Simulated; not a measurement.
## Calculated electric field gradients for Ta2O5 under strain

The cell is a COD entry, relaxed with PBE at fixed cell and then changed (z compressed by 3 %, ions relaxed).

```xyz
14
Lattice="3.6770 0.0000 0.0000 0.0000 6.2170 0.0000 0.0000 0.0000 7.5602" Properties=species:S:1:pos:R:3 pbc="T T T"
Ta    1.8385    3.1085    3.7801
Ta    1.8385    3.1085    0.0000
Ta    0.0000    0.0000    3.7801
Ta    0.0000    0.0000    0.0000
O     3.6728    4.2139    3.7801
O     0.0042    2.0031    3.7801
O     0.0042    4.2139    0.0000
O     3.6728    2.0031    0.0000
O     1.8385    3.1085    5.6701
O     1.8385    3.1085    1.8900
O     1.8385    0.0000    3.7801
O     1.8385    0.0000    0.0000
O     0.0000    0.0000    5.6701
O     0.0000    0.0000    1.8900
```

Atoms are numbered from 1 in the order listed; like atoms form one site, named after its first atom.

Level of theory: DFT, PBE, plane waves and PAW, scalar-relativistic, 420 eV cutoff, Γ-centred 7×4×3 k-points, Fermi–Dirac smearing 0.02 eV.

C_Q = eQV_zz/h, which is 24.18 MHz for Q = 1 b and V_zz = 10²¹ V/m²; η = (V_xx − V_yy)/V_zz. Directions are in the Cartesian axes of the cell vectors above, for the atom listed; none is given where the gradient is under 0.02 or η is above 0.95.

(1) Give the quadrupolar parameters of the distinct sites.

Results:

(1) 

| site | first atom | first shell | V_zz (10²¹ V/m²) | η | direction of V_zz (x, y, z) |
| --- | --- | --- | --- | --- | --- |
| Ta1 | 1 | 6 O at 1.89–2.15 Å | -82.3 | 0.99 | – |
| Ta3 | 3 | 6 O at 1.84–2.00 Å | 58.1 | 0.28 | 0.00 1.00 0.00 |
| O5 | 5 | 3 Ta at 2.00–2.15 Å | 6.46 | 0.57 | 1.00 0.00 0.00 |
| O9 | 9 | 2 Ta at 1.89 Å, angle 180° | 3.06 | 0.17 | 0.00 1.00 0.00 |
| O11 | 11 | 2 Ta at 1.84 Å, angle 180° | 7.28 | 0.00 | 0.00 1.00 0.00 |
| O13 | 13 | 2 Ta at 1.89 Å, angle 180° | 2.25 | 0.36 | 0.00 1.00 0.00 |

This high-symmetry form of Ta2O5 is unstable when cold, to bending of the straight metal–oxygen–metal chains of this idealised model. The symmetry of the cell holds that distortion back, wholly or in part, and it would change the field gradients, the more the larger the distortion. Without spin–orbit coupling the gradients at and beside Ta can be off by some per cent, at some sites by more. With these PAW files V_zz is typically within 2 to 3 % of all-electron values, but misses above 10 % occur on Ta. At this changed cell the PBE pressure is 18 GPa. Where η is near 1 the sign of V_zz means little.

The relaxation (2 steps) took 11 s of wall time (39 s of CPU time) and 0.72 GiB at its peak, on 4 threads of Arm Neoverse V1 (aarch64; 8 cores open to the job, memory cap 8.0 GiB, no GPU), a shared host with a load of 0.3 a core.
